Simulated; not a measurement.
# Ti: a free sheet

What shape and bands does Ti as a triangular sheet take? The runs shown use LAPW, norm-conserving and crystal datasets. Companion runs by PAW are cited. Its runs: the reference run (LAPW, norm-conserving and crystal datasets); cell and atoms relaxed in the plane (LAPW); field of 0.1 V/Å along the normal (LAPW); plane scaled by 1.06 (LAPW).

Computed with an electronic-structure code (DFT PBE, with the methods named in each step, unless a step's input says otherwise).

## 1. Starting point

The structure is hexagonal, space group P6/mmm (No. 191). The conventional cell has a = 2.665 Å, b = 2.665 Å, c = 16.000 Å, α = 90.00°, β = 90.00°, γ = 120.00°. Ti (site symmetry 6/mmm) is surrounded by 6 Ti at 2.67 Å.

As a file:

```
CELL_PARAMETERS angstrom
2.66549 0.00000 0.00000
-1.33275 2.30839 0.00000
0.00000 0.00000 16.00000
ATOMIC_POSITIONS crystal
Ti 0.00000 0.00000 0.50000
```

The geometry comes from a relaxation by PAW.

## 2. The relaxed sheet, LAPW

Contents of input.yaml:

```yaml
crystal:
  lattice:
    - [2.6654937221, 0.0, 0.0]
    - [-1.3327468611, 2.308385277, 0.0]
    - [0.0, 0.0, 16.0]
  atoms:
    - { symbol: Ti, position: [0.0, 0.0, 0.5] }
kpoints:
  mp_grid: { grid: [15, 15, 1] }
  band_path:
    path:
      - [0.0, 0.0, 0.0]
      - [0.5, 0.0, 0.0]
      - [0.3333333333, 0.3333333333, 0.0]
      - [0.0, 0.0, 0.0]
      - [0.0, 0.0, 0.5]
      - [0.5, 0.0, 0.5]
      - [0.3333333333, 0.3333333333, 0.5]
      - [0.0, 0.0, 0.5]
      - [0.5, 0.0, 0.5]
    npoints: 14
scf:
  occupations: { method: fermi_dirac, width: 0.03 }
hamiltonian:
  xc: pbe
  pseudopotentials: { kind: all_electron, lapw: { basis_error: 0.001 } }
output:
  forces: true
  stress: true
  eigenvalues: true
  populations: true
  dos: { projected: true, de: 0.2, e_range: [-14, 8] }
efield:
  axis: 3
  amplitude: 0
  dipole_correction: true
```

Command:

```sh
$ dft run input.yaml --threads 2 --pin off --max-ram 4096MiB --backend cpu --events-out ev --progress --plain --runs-dir out
```

Output:

```text
Ti: projections on atomic orbitals take those of the free atom 1s2 2s2 2p6 3s2 3p6 3d2 4s2, of charge +0.00 (hamiltonian.pseudopotentials.projection_atoms)
LAPW: plane waves up to 7.948 Å⁻¹, error target 1.0e-3 eV per atom; small_component_spin mean_spin; Ti in spheres of 1.333 Å, 12 of its electrons in bands, Dirac shells []
Engine: dft
Pseudopotentials: kind: all_electron
Pseudopotential: Ti, LAPW, valence charge 12, Koelling and Harmon's equation, gaussian nucleus
Functional definition: PBE
  parameter kappa = 0.804
  parameter beta = 0.06672455060314922
  exchange = pbe_x(kappa = kappa, mu = beta*pi^2/3)
  correlation = pbe_c(beta = beta)
Crystal: 1 atoms, lattice volume = 98.448 Å³
Basis set: ecut = 240.65974320017025 eV, 851 PW (Γ), exchange–correlation at level 2
Bands: 10, of which v1, the nominal top of the filled ones, is band 6 counted from 1 (5 counted from 0)
Symmetry: 12 space group operations
k-points: 27 of 225
Non-local potential: Ti, projectors of the file, none
Initial density: superposition of atomic densities (neutral atoms: chi_scale 0, normalization atom)
Initial wavefunctions: plane waves of lowest kinetic energy (no species holds an atomic orbital)
Functional: x = pbe(κ = 0.804, μ = 0.2195149727645171), c = pbe(β = 0.06672455060314922)
iter 1 solved again at ethr=2.24e-2 eV; its pass at ethr=1.00e-1 eV (dr2=2.69e0 eV) is discarded
SCF iter   1: F=—  HF=-23232.218019 eV  |F-HF|=—  |Δ(HF+E_count)|=         —  Δρ=2.82e-2  dr2=2.68e0  ethr=2.24e-2  p=0.000 e·Å  D=1.14e-14 V/Å  ΔV_dip=-0.00 eV  dr2_dipole=8.43e-30  V_vac-E_F(+/−)=7.82/7.82 eV  ⟨swp⟩=2.0  Hψ=2029  notcnv=0
efield: sawtooth ramp at fractional position 0.9500 (placed from the atoms, in the widest stretch of the axis that holds none; the zero of the levels goes with the place), width 0.1000; the density the first Hamiltonian is built on has a dipole p = -0.000 e·Å; the dipole correction subtracts the counter field D = -3.71e-15 V/Å, which shifts the + side's vacuum level by +0.00 eV against the − side's; the planar-averaged density in the ramp window peaks in size at 3.4e-6 e/Å³
preconditioner: auto → LDOS  [metal: Δε(μ)=0.024 eV  Ē_g=3.480 eV  σ=0.030 eV  W_gap=0.20  n_scr=8 (ndim 8)  ℏωp=7.5 eV  f_vac=0.656  D(μ)=4.37/eV (n_scr^D=44)  β→1.0]
iter 2 solved again at ethr=9.76e-4 eV; its pass at ethr=2.24e-2 eV (dr2=1.17e-1 eV) is discarded
SCF iter   2: F=—  HF=-23231.373025 eV  |F-HF|=—  |Δ(HF+E_count)|=   8.45e-1  Δρ=1.30e-2  dr2=1.15e-1  ethr=9.76e-4  p=-0.000 e·Å  D=-4.46e-13 V/Å  ΔV_dip=0.00 eV  dr2_dipole=1.70e-23  V_vac-E_F(+/−)=5.29/5.29 eV  ⟨swp⟩=2.3  Hψ=1553  notcnv=0
SCF iter   3: F=—  HF=-23231.450687 eV  |F-HF|=—  |Δ(HF+E_count)|=   7.77e-2  Δρ=2.90e-3  dr2=3.21e-2  ethr=9.62e-4  p=0.000 e·Å  D=1.16e-9 V/Å  ΔV_dip=-0.00 eV  dr2_dipole=8.45e-17  V_vac-E_F(+/−)=4.99/4.99 eV  ⟨swp⟩=3.0  Hψ=943  notcnv=0
SCF iter   4: F=—  HF=-23231.447284 eV  |F-HF|=—  |Δ(HF+E_count)|=         —  Δρ=1.43e-3  dr2=1.23e-2  ethr=2.68e-4  p=0.000 e·Å  D=5.29e-7 V/Å  ΔV_dip=-0.00 eV  dr2_dipole=1.60e-11  V_vac-E_F(+/−)=4.74/4.74 eV  ⟨swp⟩=2.1  Hψ=893  notcnv=0
the basis was enlarged: its passes take 141.1 KiB over the memory plan, 2 of 2 planned eigensolver slots
SCF iter   5: F=—  HF=-23231.445743 eV  |F-HF|=—  |Δ(HF+E_count)|=   1.54e-3  Δρ=6.00e-4  dr2=6.37e-4  ethr=1.03e-4  p=-0.000 e·Å  D=-6.35e-8 V/Å  ΔV_dip=0.00 eV  dr2_dipole=1.95e-11  V_vac-E_F(+/−)=4.50/4.50 eV  ⟨swp⟩=2.3  Hψ=898  notcnv=0
SCF iter   6: F=—  HF=-23231.445514 eV  |F-HF|=—  |Δ(HF+E_count)|=   2.29e-4  Δρ=1.98e-4  dr2=1.36e-4  ethr=5.31e-6  p=0.000 e·Å  D=2.74e-7 V/Å  ΔV_dip=-0.00 eV  dr2_dipole=2.18e-11  V_vac-E_F(+/−)=4.45/4.45 eV  ⟨swp⟩=2.9  Hψ=847  notcnv=0
SCF iter   7: F=—  HF=-23231.445525 eV  |F-HF|=—  |Δ(HF+E_count)|=   1.16e-5  Δρ=3.74e-5  dr2=2.96e-6  ethr=1.13e-6  p=-0.000 e·Å  D=-2.80e-7 V/Å  ΔV_dip=0.00 eV  dr2_dipole=7.92e-11  V_vac-E_F(+/−)=4.40/4.40 eV  ⟨swp⟩=3.0  Hψ=866  notcnv=0
SCF iter   8: F=—  HF=-23231.445528 eV  |F-HF|=—  |Δ(HF+E_count)|=   2.51e-6  Δρ=7.32e-6  dr2=1.53e-7  ethr=2.46e-8  p=0.000 e·Å  D=9.23e-7 V/Å  ΔV_dip=-0.00 eV  dr2_dipole=5.43e-10  V_vac-E_F(+/−)=4.40/4.40 eV  ⟨swp⟩=3.0  Hψ=862  notcnv=0
SCF iter   9: F=-23231.445528 eV  HF=-23231.445528 eV  |F-HF|=1.53e-8  |Δ(HF+E_count)|=   3.39e-9  Δρ=1.93e-6  dr2=1.25e-8  ethr=1.28e-9  p=-0.000 e·Å  D=-1.78e-6 V/Å  ΔV_dip=0.00 eV  dr2_dipole=2.17e-9  V_vac-E_F(+/−)=4.40/4.40 eV  ⟨swp⟩=3.0  Hψ=865  notcnv=0
SCF 1 converged in 9 iterations: F = -23231.445528 eV  dr2 = 1.25e-8
the search or the solves at the SCF's close seem to have found levels that the self-consistency loop had missed (the run counts 1). By its estimate they hold under 1e-12 electrons; where the run keeps them, the occupations were computed again with them
NSCF: frozen V_eff on 113 k-points
efield: sawtooth ramp at fractional position 0.9500 (kept from the solve that this one continues, or follows in the run), width 0.1000; the density the first Hamiltonian is built on has a dipole p = -0.000 e·Å; the dipole correction subtracts the counter field D = -1.78e-6 V/Å, which shifts the + side's vacuum level by +0.00 eV against the − side's; the planar-averaged density in the ramp window peaks in size at 9.8e-7 e/Å³
SCF converged after 9 iterations
Free energy (F): -23231.445528 eV
Harris-Foulkes:  -23231.445528 eV  (|F-HF|=1.53e-8)
Internal energy: -23231.437849 eV  (E = F + TS)
E sigma→0 (E₀):  -23231.441689 eV
Entropy (-TS):   -0.007678 eV (-7.678 meV/atom)
Fermi energy:    -1.066538 eV
Dipole field:    D = -0.000002 V/Å  (p = -0.000001 e·Å, saw-weighted, corrected)
Work function:   Φ+ = 4.3984 eV   Φ− = 4.3984 eV
Levels:          The Fermi level and band energies are counted from a zero that moves with the ramp; work functions are not
--- Per-component energies (eV) ---
  E_band       = -326.042843
  E_kinetic    = 23455.764972
  E_xc         = -1147.725942
  E_efield     = 0.000000  (sawtooth field / dipole correction)
  E_electrostatic = -45539.476879  (all electrons and nuclei)
  E_smearing   = -0.007678  (= −TS)
  E_closure    = 0.000000  (closes the sum)
  E_atoms      = -23226.621050  (free atoms, spherical and without spin; not in F)
  Σ components = -23231.445528   (vs F -23231.445528, Δ=0.00e0)
  Basis errors (estimates in eV, not in F): energy 4.4e-4 per atom: plane waves 4.0e-4 (2.5e-4 summed), levels above the bands 6.1e-49, relativity 5.3e-8, radial functions 4.0e-5, core shells 2.7e-7; eigenvalues (radial functions only) 1.5e-6; not estimated: angular momenta, meshes, grids; target (lapw.basis_error) 1.0e-3; muffin-tin radii Ti 1.333 Å
--- Forces (eV/Å), atoms counted from 1 ---
  atom   1  Ti     0.00000000     0.00000000     0.00000633
  max |Σ_I F_I| component: 6.33e-6 eV/Å
--- Stress (GPa, compression-positive) ---
       -0.079557       0.000000       0.000000
        0.000000      -0.079557      -0.000000
        0.000000      -0.000000      -0.000111
  P = ⅓ Tr σ = -0.0531 GPa (-0.531 kbar)
--- Band table (eV; the first three rows and the last of 27) ---
  k-point 0: bands = ["-57.5971", "-33.8985", "-33.2426", "-33.2426", "-5.2608", "-1.3699", "-0.9135", "0.1581", "0.1581", "2.3056"]
  k-point 1: bands = ["-57.5877", "-33.8908", "-33.2928", "-33.2536", "-5.0919", "-1.2825", "-0.9245", "0.0368", "0.2772", "2.2499"]
  k-point 2: bands = ["-57.5612", "-33.8689", "-33.4336", "-33.2846", "-4.6101", "-1.0415", "-0.9849", "-0.2577", "0.6240", "2.1833"]
  k-point 26: bands = ["-57.3485", "-34.0157", "-34.0157", "-33.6949", "-0.8902", "-0.8902", "-0.6444", "-0.6444", "1.3397", "7.5648"]
--- Löwdin populations: 1 site ---
  site symbol       q [e]
     0     Ti     21.8731
  spilling = 0.005769 (of n_electrons = 22.000000)
```

It took 8.3 s on 2 threads of Arm Neoverse V1, shared host; peak memory 0.35 GiB.

Read from it: no gap; work function 4.40 eV.

Levels at the path's labelled points, in eV from the Fermi level:

```tsv
point	band 3	band 4	band 5	band 6	band 7	band 8	band 9
Γ	-32.18	-32.18	-4.19	-0.30	0.15	1.22	1.22
M	-32.65	-32.43	-2.08	-0.85	2.16	2.67	3.00
K	-32.95	-32.63	0.18	0.18	0.42	0.42	2.41
Γ	-32.18	-32.18	-4.19	-0.30	0.15	1.22	1.22
A	-32.18	-32.18	-4.19	-0.30	0.15	1.22	1.22
L	-32.65	-32.43	-2.08	-0.85	2.16	2.67	3.00
H	-32.95	-32.63	0.18	0.18	0.42	0.42	2.41
A	-32.18	-32.18	-4.19	-0.30	0.15	1.22	1.22
L	-32.65	-32.43	-2.08	-0.85	2.16	2.67	3.00
```

States per cell in windows of 1 eV (zero at the Fermi level; grid of 0.20 eV, so sharp peaks spill over the borders):

```tsv
from	to	total	Ti 3d	Ti 4s
-5	-4	0.01	0.00	0.01
-4	-3	0.21	0.03	0.17
-3	-2	0.28	0.05	0.22
-2	-1	1.04	0.76	0.26
-1	0	2.18	2.02	0.06
0	1	2.05	1.53	0.29
1	2	1.78	1.51	0.18
2	3	2.46	2.23	0.09
3	4	0.82	0.78	0.02
4	5	0.50	0.42	0.06
```

## 3. Cell and atoms relaxed in the plane, LAPW

Contents of input.yaml:

```yaml
crystal:
  lattice:
    - [2.6654937221, 0.0, 0.0]
    - [-1.3327468611, 2.308385277, 0.0]
    - [0.0, 0.0, 23.8]
  atoms:
    - { symbol: Ti, position: [0.0, 0.0, 0.462184874] }
  periodic: [true, true, false]
kpoints:
  mp_grid: { grid: [15, 15, 1] }
scf:
  occupations: { method: fermi_dirac, width: 0.03 }
hamiltonian:
  xc: pbe
  pseudopotentials: { kind: all_electron, lapw: { basis_error: 0.001 } }
output:
  forces: true
  stress: true
relax:
  f_tol: 0.01
  max_steps: 12
  cell: {}
```

Command:

```sh
$ dft run input.yaml --threads 2 --pin off --max-ram 4096MiB --backend cpu --events-out ev --progress --plain --runs-dir out
```

Output (excerpt; [...] marks lines left out):

```text
[...]
LAPW: plane waves up to 8.228 Å⁻¹, error target 1.0e-3 eV per atom; small_component_spin mean_spin; Ti in spheres of 1.293 Å, 12 of its electrons in bands, Dirac shells []
[...]
Pseudopotentials: kind: all_electron
Pseudopotential: Ti, LAPW, valence charge 12, Koelling and Harmon's equation, gaussian nucleus
Functional definition: PBE
[...]
Crystal: 1 atoms, lattice volume = 146.441 Å³
Basis set: ecut = 257.9557377699939 eV, 1419 PW (Γ), exchange–correlation at level 2
Bands: 10, of which v1, the nominal top of the filled ones, is band 6 counted from 1 (5 counted from 0)
Symmetry: 24 space group operations
Space group: P6/mmm (ITA 191), of the structure as read, at distance tolerance 5.3e-5 Å
k-points: 27 of 225
[...]
SCF iter   1: F=—  HF=-23232.217941 eV  |F-HF|=—  |Δ(HF+E_count)|=         —  Δρ=2.33e-2  dr2=2.72e0  ethr=2.27e-2  ⟨swp⟩=2.0  Hψ=2053  notcnv=0
[...]
SCF converged after 2 iterations
Free energy (F): -23231.445573 eV
[...]
E sigma→0 (E₀):  -23231.441734 eV
Entropy (-TS):   -0.007678 eV (-7.678 meV/atom)
Fermi energy:    -4.402493 eV
[...]
--- Forces (eV/Å), atoms counted from 1 ---
  atom   1  Ti     0.00000000    -0.00000000     0.00000000
[...]
--- 2D stress c σ (N/m, compression-positive) ---
        0.002255       0.000000       0.000000
        0.000000       0.002255       0.000000
        0.000000       0.000000       0.000000
  P = ½ c Tr σ = 0.0023 N/m
--- Relaxed structure (3 steps of the walk, 3 accepted, 1 SCFs on fresh bases) ---
  F+E_penalty+E_count = -23231.44557302 eV   max|allowed force component| = 0.000e0 eV/Å   (the final SCF, on the basis selected at the relaxed cell)
  cell:  # Å, volume = 145.9867 Å³
    - [2.6613548777248477, 2.8822697752361477e-11, 0.0]
    - [-1.330677438887385, 2.3048009325809353, 0.0]
    - [0.0, 0.0, 23.8]
  atoms:
    - { symbol: Ti, position: [0.0, 0.0, 0.46218487399999997] }
```

Run time: 10 s. Hardware: 2 threads of Arm Neoverse V1, shared host; peak memory 0.4 GiB.

Relaxation path:

```tsv
step	energy from step 1 (eV/cell)	largest force component (eV/Å)	pressure (GPa)	volume (Å³)
1	0.0000	0.0000	n/a	146.44
2	-0.0001	0.0000	n/a	146.18
3	-0.0001	0.0000	n/a	145.99
4	-0.0001	0.0000	n/a	145.99
```

Step 1 is the start. Step 4 repeats the geometry before on a plane-wave basis chosen anew for that cell, so the energy can jump there without any move; the table keeps such jumps.

| input's cell | before | after | change |
| --- | --- | --- | --- |
| a (Å) | 2.665 | 2.661 | -0.2 % |
| b (Å) | 2.665 | 2.661 | -0.2 % |
| c (Å) | 23.800 | 23.800 | +0.0 % |
| volume (Å³/atom) | 146.44 | 145.99 | -0.3 % |

## 4. Field of 0.1 V/Å along the normal, LAPW

Contents of input.yaml:

```yaml
crystal:
  lattice:
    - [2.6654937221, 0.0, 0.0]
    - [-1.3327468611, 2.308385277, 0.0]
    - [0.0, 0.0, 16.0]
  atoms:
    - { symbol: Ti, position: [0.0, 0.0, 0.5] }
kpoints:
  mp_grid: { grid: [15, 15, 1] }
  band_path:
    path:
      - [0.0, 0.0, 0.0]
      - [0.5, 0.0, 0.0]
      - [0.3333333333, 0.3333333333, 0.0]
      - [0.0, 0.0, 0.0]
      - [0.0, 0.0, 0.5]
      - [0.5, 0.0, 0.5]
      - [0.3333333333, 0.3333333333, 0.5]
      - [0.0, 0.0, 0.5]
      - [0.5, 0.0, 0.5]
    npoints: 8
scf:
  occupations: { method: fermi_dirac, width: 0.03 }
hamiltonian:
  xc: pbe
  pseudopotentials: { kind: all_electron, lapw: { basis_error: 0.001 } }
output:
  forces: true
  stress: true
  eigenvalues: true
efield:
  axis: 3
  amplitude: 0.1
  dipole_correction: true
```

Command:

```sh
$ dft run input.yaml --threads 2 --pin off --max-ram 4096MiB --backend cpu --events-out ev --progress --plain --runs-dir out
```

Output (excerpt; [...] marks lines left out):

```text
LAPW: plane waves up to 7.948 Å⁻¹, error target 1.0e-3 eV per atom; small_component_spin mean_spin; Ti in spheres of 1.333 Å, 12 of its electrons in bands, Dirac shells []
[...]
Pseudopotentials: kind: all_electron
Pseudopotential: Ti, LAPW, valence charge 12, Koelling and Harmon's equation, gaussian nucleus
Functional definition: PBE
[...]
Crystal: 1 atoms, lattice volume = 98.448 Å³
Basis set: ecut = 240.65974320017025 eV, 851 PW (Γ), exchange–correlation at level 2
Bands: 10, of which v1, the nominal top of the filled ones, is band 6 counted from 1 (5 counted from 0)
Symmetry: 12 space group operations
k-points: 27 of 225
[...]
SCF iter   1: F=—  HF=-23232.218600 eV  |F-HF|=—  |Δ(HF+E_count)|=         —  Δρ=2.82e-2  dr2=2.68e0  ethr=2.24e-2  p=0.013 e·Å  D=2.36e-2 V/Å  ΔV_dip=-0.38 eV  dr2_dipole=2.71e-6  V_vac-E_F(+/−)=8.28/7.29 eV  ⟨swp⟩=2.0  Hψ=2029  notcnv=0
[...]
NSCF: frozen V_eff on 65 k-points
[...]
SCF converged after 10 iterations
Free energy (F): -23231.446382 eV
[...]
E sigma→0 (E₀):  -23231.442547 eV
Entropy (-TS):   -0.007671 eV (-7.671 meV/atom)
Fermi energy:    -1.068183 eV
Dipole field:    D = 0.031424 V/Å  (p = 0.017097 e·Å, saw-weighted, corrected)
Work function:   not extracted (applied field tilts the vacuum); planar V_es + V_field profile in the machine report
Levels:          The Fermi level and band energies are counted from a zero that moves with the ramp; work functions are not
[...]
--- Forces (eV/Å), atoms counted from 1 ---
  atom   1  Ti    -0.00000000    -0.00000000    -0.00001571
[...]
--- Stress (GPa, compression-positive) ---
       -0.077676       0.000000       0.000000
        0.000000      -0.077676      -0.000000
        0.000000      -0.000000      -0.000090
  P = ⅓ Tr σ = -0.0518 GPa (-0.518 kbar)
--- Band table (eV; the first three rows and the last of 27) ---
  k-point 0: bands = ["-57.5987", "-33.9001", "-33.2441", "-33.2441", "-5.2622", "-1.3716", "-0.9145", "0.1566", "0.1566", "2.3040"]
[...]
```

It took 7 s on 2 threads of Arm Neoverse V1, shared host; peak memory 0.35 GiB.

In short: no gap.

## 5. Plane scaled by 1.06, LAPW

Edit input.yaml of step 4 so:

```diff
@@ -2,4 +2,4 @@
   lattice:
-    - [2.6654937221, 0.0, 0.0]
-    - [-1.3327468611, 2.308385277, 0.0]
+    - [2.8254233455, 0.0, 0.0]
+    - [-1.4127116727, 2.4468883936, 0.0]
     - [0.0, 0.0, 16.0]
@@ -32,3 +32,3 @@
   axis: 3
-  amplitude: 0.1
+  amplitude: 0
   dipole_correction: true
```

Command:

```sh
$ dft run input.yaml --threads 2 --pin off --max-ram 4096MiB --backend cpu --events-out ev --progress --plain --runs-dir out
```

Output (excerpt; [...] marks lines left out):

```text
LAPW: plane waves up to 7.430 Å⁻¹, error target 1.0e-3 eV per atom; small_component_spin mean_spin; Ti in spheres of 1.413 Å, 12 of its electrons in bands, Dirac shells []
[...]
Pseudopotentials: kind: all_electron
Pseudopotential: Ti, LAPW, valence charge 12, Koelling and Harmon's equation, gaussian nucleus
Functional definition: PBE
[...]
Crystal: 1 atoms, lattice volume = 110.616 Å³
Basis set: ecut = 210.3065413528691 eV, 775 PW (Γ), exchange–correlation at level 2
Bands: 10, of which v1, the nominal top of the filled ones, is band 6 counted from 1 (5 counted from 0)
Symmetry: 12 space group operations
k-points: 27 of 225
[...]
SCF iter   1: F=—  HF=-23231.966924 eV  |F-HF|=—  |Δ(HF+E_count)|=         —  Δρ=2.39e-2  dr2=2.12e0  ethr=1.77e-2  p=-0.000 e·Å  D=-3.39e-16 V/Å  ΔV_dip=0.00 eV  dr2_dipole=8.38e-30  V_vac-E_F(+/−)=7.03/7.03 eV  ⟨swp⟩=2.0  Hψ=2004  notcnv=0
[...]
NSCF: frozen V_eff on 65 k-points
[...]
SCF converged after 9 iterations
Free energy (F): -23231.352077 eV
[...]
E sigma→0 (E₀):  -23231.345708 eV
Entropy (-TS):   -0.012738 eV (-12.738 meV/atom)
Fermi energy:    -1.193957 eV
Dipole field:    D = -0.000000 V/Å  (p = -0.000000 e·Å, saw-weighted, corrected)
Work function:   Φ+ = 4.1840 eV   Φ− = 4.1840 eV
Levels:          The Fermi level and band energies are counted from a zero that moves with the ramp; work functions are not
[...]
--- Forces (eV/Å), atoms counted from 1 ---
  atom   1  Ti     0.00000000     0.00000000     0.00000009
[...]
--- Stress (GPa, compression-positive) ---
       -2.065200      -0.000000       0.000000
        0.000000      -2.065200       0.000000
        0.000000       0.000000       0.000008
  P = ⅓ Tr σ = -1.3768 GPa (-13.768 kbar)
--- Band table (eV; the first three rows and the last of 27) ---
  k-point 0: bands = ["-58.0150", "-34.3783", "-33.8687", "-33.8687", "-5.3229", "-1.3527", "-1.0058", "-0.1475", "-0.1475", "1.4719"]
[...]
```

It took 6.2 s on 2 threads of Arm Neoverse V1, shared host; peak memory 0.33 GiB.

This run gives: no gap; work function 4.18 eV.

## 6. The relaxed sheet, norm-conserving

Contents of input.yaml:

```yaml
crystal:
  lattice:
    - [2.6654937221, 0.0, 0.0]
    - [-1.3327468611, 2.308385277, 0.0]
    - [0.0, 0.0, 16.0]
  atoms:
    - { symbol: Ti, position: [0.0, 0.0, 0.5] }
kpoints:
  mp_grid: { grid: [15, 15, 1] }
scf:
  occupations: { method: fermi_dirac, width: 0.03 }
hamiltonian:
  xc: pbe
  pseudopotentials: { kind: nc }
output:
  forces: true
  stress: true
  eigenvalues: true
efield:
  axis: 3
  amplitude: 0
  dipole_correction: true
```

Command:

```sh
$ dft run input.yaml --threads 2 --pin off --max-ram 4096MiB --backend cpu --events-out ev --progress --plain --runs-dir out
```

Output (excerpt; [...] marks lines left out):

```text
[...]
Pseudopotentials: kind: nc
Pseudopotential: Ti, nc, valence charge 12, recommended cutoff 1155 eV (normal), Ti.nc.paw
Functional definition: PBE
[...]
Crystal: 1 atoms, lattice volume = 98.448 Å³
Basis set: ecut = 1155 eV, 8807 PW (Γ), exchange–correlation on 60×60×360 points (8 copies of the dense FFT grid, shifted against one another)
Bands: 10, of which v1, the nominal top of the filled ones, is band 6 counted from 1 (5 counted from 0)
Symmetry: 12 space group operations
k-points: 27 of 225
[...]
SCF iter   1: F=—  HF=-1617.201995 eV  |F-HF|=—  |Δ(HF+E_count)|=         —  Δρ=3.37e-2  dr2=2.91e0  ethr=3.10e-3  p=-0.000 e·Å  D=-2.50e-15 V/Å  ΔV_dip=0.00 eV  dr2_dipole=1.67e-15  V_vac-E_F(+/−)=7.77/7.77 eV  ⟨swp⟩=8.2  Hψ=2259  notcnv=0
[...]
SCF converged after 9 iterations
Free energy (F): -1616.440304 eV
[...]
E sigma→0 (E₀):  -1616.436438 eV
Entropy (-TS):   -0.007732 eV (-7.732 meV/atom)
Fermi energy:    -1.142192 eV
Dipole field:    D = -0.000042 V/Å  (p = -0.000023 e·Å, saw-weighted, corrected)
Work function:   Φ+ = 4.4019 eV   Φ− = 4.4012 eV
Levels:          The Fermi level and band energies are counted from a zero that moves with the ramp; work functions are not
[...]
--- Forces (eV/Å), atoms counted from 1 ---
  atom   1  Ti     0.00000000    -0.00000000     0.00004410
[...]
--- Stress (GPa, compression-positive) ---
       -0.072116      -0.000000      -0.000000
       -0.000000      -0.072116       0.000000
       -0.000000       0.000000      -0.000076
  P = ⅓ Tr σ = -0.0481 GPa (-0.481 kbar)
--- Band table (eV; the first three rows and the last of 27) ---
  k-point 0: bands = ["-57.6877", "-33.9783", "-33.3369", "-33.3369", "-5.3416", "-1.4477", "-0.9899", "0.0812", "0.0812", "2.2365"]
[...]
```

Wall time 5.8 s (2 threads of Arm Neoverse V1, shared host); peak memory 0.43 GiB.

Result: no gap; work function 4.40 eV.

[end of part 1 of 2]
